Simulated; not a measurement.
CsCl-type YS

Computed with an electronic-structure code (plane waves, PAW, 500 eV cutoff): r²SCAN, scalar-relativistic, no spin polarisation, Γ-centred 10×10×10 mesh, 0.05 eV Gaussian smearing. The datasets are the program's generated set soft_2.

```
Y S
1.0
     3.40531    0.00000    0.00000
     0.00000    3.40531    0.00000
     0.00000    0.00000    3.40531
Y S
1 1
Direct
  0.00000 0.00000 0.00000
  0.50000 0.50000 0.50000
```

The start was a prototype's sites filled with these elements. The Crystallography Open Database lists the compound in space group Fm-3m (rock salt), so this is a trial structure.

The cell is relaxed to zero pressure at this level.

The cell has space group Pm-3m (read at 0.01 Å). In it the stress is -0.09, -0.09, -0.09, 0.00, 0.00, 0.00 GPa and the largest force component 0.000 eV/Å. Each change below starts from this cell, without further relaxation. Stress is in GPa, positive in compression, in the order xx, yy, zz, yz, xz, xy; energies are counted from the cell above and are free energies with the smearing's entropy, which match forces and stress in a metal.

Question: What happens when atom 2 (S) is moved by 0.05 Å along x?

Answer: The energy changes by 3.5 meV per cell, and the force on it along the shift is -0.139 eV/Å (−F/u = 2.78 eV/Å²). Stress: -0.04, 0.00, 0.00, 0.00, 0.00, 0.00.
| atom | Fx (eV/Å) | Fy | Fz |
| --- | --- | --- | --- |
| Y1 | 0.139 | 0.000 | 0.000 |
| S2 | -0.139 | 0.000 | 0.000 |
In a harmonic crystal the energy would rise by −½F·u = ½ × 2.78 × 0.05² eV = 3.5 meV, which matches.

Question: What stress follows from an engineering strain of 2 % in yy, atoms carried along?

Answer: -1.09, -3.42, -1.09, 0.00, 0.00, 0.00 GPa; the energy changes by 8.6 meV per cell.
The change of the stress over the strain gives a clamped-atom stiffness of about 166 GPa for this component, a secant value that lies under the elastic constant in tension and over it in compression, by several per cent for each per cent of strain.
In a harmonic crystal the energy would rise by V(½Cε² − σ₀ε), with σ₀ the stress of the unstrained cell, = 8.6 meV, which matches.

Question: All atoms and the cell are disturbed at random:
```
CELL_PARAMETERS angstrom
3.35872 0.00477 0.01346
0.00477 3.34305 -0.00130
0.01346 -0.00130 3.44604
ATOMIC_POSITIONS crystal
Y 0.00505 0.01002 0.99079
S 0.49495 0.48998 0.50921
```
Give the energy change, the stress and the forces.

Answer: 29.0 meV per cell; stress 3.30, 3.98, -0.21, -0.38, -0.44, 0.16 GPa.
```tsv
atom	Fx (eV/Å)	Fy	Fz
Y1	-0.119	-0.214	0.211
S2	0.119	0.214	-0.211
```

The cell is a metal with an odd number of electrons, and spin polarisation wasn't tried.

Run times: 4 timed runs behind this (r2SCAN single point; inputs of 2 atoms) took 5.4 to 26 s of wall time each, on 2 threads of Arm Neoverse V2. Launch command: `dft run input.yaml --threads 2 --pin off --max-ram 2662MiB --backend cpu --events-out ev --progress --plain --runs-dir out`. The hosts were shared, so the times are rough. The program was a development build.
